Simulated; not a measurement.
**Structures of Ba$_{2}$Bi: which is lowest?**

Plane-wave DFT with scalar-relativistic PAW potentials, cutoff 420 eV, Γ-centred meshes chosen by cell and gap, Gaussian smearing with energies taken to zero width. Every cell was relaxed (cell and atoms) in a run of its own, within the symmetry of its start. Functional: PBE.

Relaxed structures (starts from databases or built by putting these elements on another compound's sites):
A. I4/mmm, 3 atoms in the computed cell, a = 4.725 Å, c = 10.933 Å; sites (symmetry × multiplicity) Ba 4mm × 4, Bi 4/mmm × 2; start: built
B. Fm-3m, 3 atoms in the computed cell, a = 8.413 Å; sites (symmetry × multiplicity) Ba -43m × 8, Bi m-3m × 4; start: built
C. P4_2/mnm, 6 atoms in the computed cell, a = 8.325 Å, c = 5.183 Å; sites (symmetry × multiplicity) Ba m.2m × 4, Bi m.mm × 2; start: built

Problem. Rank them by energy. Could pressure change the order?

Solution.
| structure | group | E − E(lowest) (meV/atom) | V (Å³/atom) | gap on mesh (eV) |
| --- | --- | --- | --- | --- |
| B | Fm-3m | 0.0 | 49.63 | 0.00 |
| C | P4_2/mnm | 92 | 59.87 | 0.00 |
| A | I4/mmm | 137 | 40.68 | 0.00 |

B is lowest, 92 meV/atom under C. A is denser by 8.95 Å³/atom, so pressure favours it: ΔE/ΔV, with ΔE in eV and 1 eV/Å³ = 160.2 GPa, gives about 2.5 GPa for equal enthalpy if both cells were rigid, a rough figure since the two compress differently. Other structures may lie lower than all of these, and vibrations aren't counted.

Spin-orbit coupling is left out, which matters for the bands of heavy elements. For Tl, Pb and Bi spin-orbit coupling shifts energies too.

Cost: 3 timed runs behind this (PBE cell relaxation; inputs of 3 to 6 atoms) took 13 s to 2 min of wall time each, on one thread of Intel Xeon Platinum 8488C (Sapphire Rapids). Launch command: `dft run input.yaml --threads 1 --pin off --max-ram 2560MiB --backend cpu --events-out ev --progress --plain --runs-dir out`. The hosts were shared with other jobs. The program was a development build.
